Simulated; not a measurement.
# YbPd (CsCl type): zero-pressure volume and bulk modulus with RPBE + D4

The task here is to estimate one member of a computed series from the others.

Computed with an electronic-structure code (DFT RPBE + D4, scalar-relativistic, plane waves, PAW, unless a step's input says otherwise).

1 further run of the same task is left out (it didn't finish).

## The system as given

It takes space group Pm-3m (No. 221, cubic). The conventional cell has a = 3.447 Å, b = 3.447 Å, c = 3.447 Å, α = 90.00°, β = 90.00°, γ = 90.00°. Around Yb (site symmetry m-3m) lie 8 Pd at 2.99 Å. Pd (site symmetry m-3m) has 8 Yb at 2.99 Å as nearest neighbours.

Coordinates:

```
CELL_PARAMETERS angstrom
3.44700 0.00000 0.00000
0.00000 3.44700 0.00000
0.00000 0.00000 3.44700
ATOMIC_POSITIONS crystal
Yb 0.00000 0.00000 0.00000
Pd 0.50000 0.50000 0.50000
```

At PBE, an earlier run found 3.93 GPa for this cell of 20.478 Å³/atom (8×8×8 mesh), a metal on this mesh. The cell is compressed at this level.

Set-up of the first run:

File input.yaml:

```yaml
crystal:
  lattice:
    - [3.4470001228, 0.0, 0.0]
    - [0.0, 3.4470001228, 0.0]
    - [0.0, 0.0, 3.4470001228]
  atoms:
    - { symbol: Yb, position: [0.0, 0.0, 0.0] }
    - { symbol: Pd, position: [0.5, 0.5, 0.5] }
basis:
  ecutwfc: 420
  ecutrho_ratio: 4
kpoints:
  mp_grid: { grid: [8, 8, 8] }
hamiltonian:
  xc: rpbe
  dispersion: d4
scf:
  occupations: { method: gaussian, width: 0.05 }
output:
  forces: true
  stress: true
  eigenvalues: true
```

Launch:

```
$ dft run input.yaml --threads 4 --pin off --max-ram 6144MiB --backend cpu --events-out ev --progress --plain --runs-dir out
```

Steps of the session up to this table: At the given cell; Stepping to 20.843 Å³/atom; Stepping to 21.234 Å³/atom; Volume × 0.98 of the new zero; Volume × 1.02 of the new zero; Volume × 0.96 of the new zero; Volume × 1.04 of the new zero.

One of the session's tables, all rows but one given; the rest of the session is left out.

It belongs to the step «Energy and pressure against volume». 

```
volume (Å³/atom)  energy (meV/atom)  pressure (GPa)
          20.385               7.52            3.04
          20.809                  ?               ?
          21.234               0.00           -0.01
          21.659               1.90           -1.31
          22.083               7.04           -2.45
```

Q: Estimate the row for volume (Å³/atom) = 20.809 from the others.

Worked estimate for «energy (meV/atom)». A straight line through the neighbours (20.385, 7.52) and (21.234, 0.00) gives 7.52 + (0.00 − 7.52) × (20.809 − 20.385) / (21.234 − 20.385) = 3.76; a parabola fitted to 3 rows on both sides gives 1.88.

As computed: energy (meV/atom): 1.75; pressure (GPa): 1.44. In «energy (meV/atom)» the line misses by +2.01 and the parabola by +0.13.

Run times: 8 of the runs behind this (inputs of 2 atoms) needed 0.68 to 0.8 s of wall time each (median 0.78 s), on 4 threads of Arm Neoverse V2. For example: PBE single point, 0.68 s. The hosts were shared, and the program was a development build.
